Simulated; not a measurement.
Relaxed sheet of AlAsH2 (a trial structure of the chair type), cell area A = 14.329 Å²:

```xyz
4
Lattice="4.0677 0.0000 0.0000 -2.0338 3.5227 0.0000 0.0000 0.0000 32.0000" Properties=species:S:1:pos:R:3 pbc="T T F"
Al    0.0000    2.3485   16.3858
As    2.0338    1.1742   15.5896
H     0.0000    2.3485   17.9726
H     2.0338    1.1742   14.0719
```

These are results of DFT PBE+D3(BJ), scalar-relativistic, plane waves, PAW, not measurements. Plane waves to 420 eV, a k mesh through Γ of 6×6×1 on the computed 4-atom cell and Gaussian smearing (0.02 eV); no spin polarisation. No periodic images along c.

Under strain along x with y held, atoms relaxed, stress positive in compression; ΔE is the free energy at this smearing, of which the stress is the derivative:

| strain (%) | σxx (N/m) | σyy (N/m) | ΔE (meV/cell) | thickness (Å) |
| --- | --- | --- | --- | --- |
| -2 | 0.799 | 0.260 | 7.04 | 3.919 |
| +2 | -0.730 | -0.239 | 6.62 | 3.883 |

Question: Which in-plane elastic constants follow from the stresses?

Answer: Central differences over Δε = 0.04 give C11 = 38.2 N/m from the stress along the strain and C12 = 12.5 N/m from the stress across it. The sheet is hexagonal, so C22 = C11: Poisson's ratio is C12/C11 = 0.33, Young's modulus (C11² − C12²)/C11 = 34 N/m and the shear modulus (C11 − C12)/2 = 12.9 N/m.

Question: Do the energies agree?

Answer: The second difference [ΔE(−ε) + ΔE(+ε)]/(A·ε²) = (7.04 + 6.62) meV/(14.329 Å² × 0.0004) × 16.02 N/m per eV/Å² = 38.2 N/m should equal C11 = 38.2 N/m; they differ by 0.1 %, so the two routes agree. The stress in compression and in tension differ in size because of the third-order constants.

Question: The unstrained thickness between the outer atoms is 3.901 Å. How does it respond?

Answer: d ln t/dε = (3.883 − 3.919)/(3.901 × 0.04) = -0.23: the sheet thins as it is stretched, as its bonds turn towards the plane.

Question: The gap on the k mesh is 2.661 eV at −2 %, 2.629 eV unstrained and 2.444 eV at +2 %. What is its slope?

Answer: On the stretched side -93 meV a percent, on the compressed side -16 meV a percent. The slopes differ, though both band edges stay at the same k points of the mesh: the gap curves with strain, or bands of different character cross there.

The sheet is soft in the plane, with C11 = 38.2 N/m, but its positive C12 and shear modulus show that it resists small homogeneous in-plane strains. Hydrogen completes the fourfold bonding of Al and As, leaving a buckled σ framework without the π bonding that stiffens graphene. Such a framework can take up strain by opening its bond angles as well as by stretching its bonds, which accounts for both the compliance and the thinning.

The uneven gap response probably reflects the valence edge. If this lies at Γ, it should be a degenerate As px,py pair, which uniaxial strain of either sign splits, pushing one branch up. In tension this would add to the gap reduction from weaker Al–As bonding-antibonding separation; in compression it would offset most of the widening. The two slopes therefore shouldn't be averaged into a single deformation potential. Spin-orbit coupling would already split such a pair without strain and round off the kink.

Wall times with 4 atoms in the input, where recorded: PBE+D3(BJ) cell relaxation, 7.4 s; PBE+D3(BJ) relaxation (3 runs), 20 to 29 s each. They ran on one thread (processor not recorded). This isn't a like-for-like benchmark. The program was a development build.
